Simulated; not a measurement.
# YbSi₂ (MoSi2-type structure)

Method: PBE, scalar-relativistic; no spin polarisation; PAW, 420 eV, Γ-centred 14×14×14 mesh, 0.05 eV Gaussian smearing. The datasets are the program's generated set soft_2.

```xyz
3
Lattice="-1.6793 1.6793 5.0232 1.6793 -1.6793 5.0232 1.6793 1.6793 -5.0232" Properties=species:S:1:pos:R:3 pbc="T T T"
Yb    0.0000    0.0000    0.0000
Si    0.0000    0.0000    2.9777
Si    0.0000    0.0000    7.0688
```

The cell came from substitution into a structure type; no database entry of this phase was matched, which doesn't show that none exists.

The geometry was relaxed with PBE and stays fixed; the gap of the first row includes a band path, the others are on their meshes. A negative pressure means that the level wants a smaller cell.

```
level    k-mesh  gap (eV)  P (GPa)  f electrons (Löwdin)  rough cost (core-min)
  PBE  14×14×14     metal      0.0                 13.74                      –
```

One more run on this cell gave a gap of zero (metallic), a pressure of -0.9 GPa. Which level was it?
A. PBE with spin–orbit coupling (14×14×14)
B. PBEsol (14×14×14)
C. LDA (14×14×14)
D. r²SCAN (14×14×14, 500 eV)

D.

One more run on this cell gave a gap of zero (metallic), a pressure of -0.5 GPa. Which level was it?
A. LDA (14×14×14)
B. r²SCAN (14×14×14, 500 eV)
C. PBE with spin–orbit coupling (14×14×14)
D. PBEsol (14×14×14)

C.

The levels offered and not asked for:
```
 level    k-mesh  gap (eV)  P (GPa)  f electrons (Löwdin)  rough cost (core-min)
   LDA  14×14×14     metal     -5.2                 13.75                    0.3
PBEsol  14×14×14     metal     -3.0                 13.74                    0.3
```

**Reading the ladder.**

To first order a pressure P at this geometry moves the equilibrium volume by ΔV/V ≈ P/B0, with B0 = 69 GPa from PBE's equation of state: PBE with spin–orbit coupling −0.47/69.5 = −0.7 %, about 18.8 Å³/atom; r²SCAN −0.93/69.5 = −1.3 %, about 18.6 Å³/atom; PBEsol −3.03/69.5 = −4.4 %, about 18.1 Å³/atom; LDA −5.16/69.5 = −7.4 %, about 17.5 Å³/atom (from 18.89). These are estimates, not relaxations, and those over 6 % overshoot where the cell shrinks, since it stiffens.

The pressures rise from LDA over PBEsol to PBE. The gradient terms favour an uneven density and so weaken the binding; PBEsol's are smaller than PBE's, and LDA has none.

Without a U the 4f levels of Yb lie too near the Fermi level, so their share of the states there, and what hangs on it, is overstated. Spin polarisation wasn't allowed in this run, so with an open shell this may not be the ground state.

Pressures are a third of the stress tensor's trace; costs are rough, on shared cores (Arm Neoverse V2).
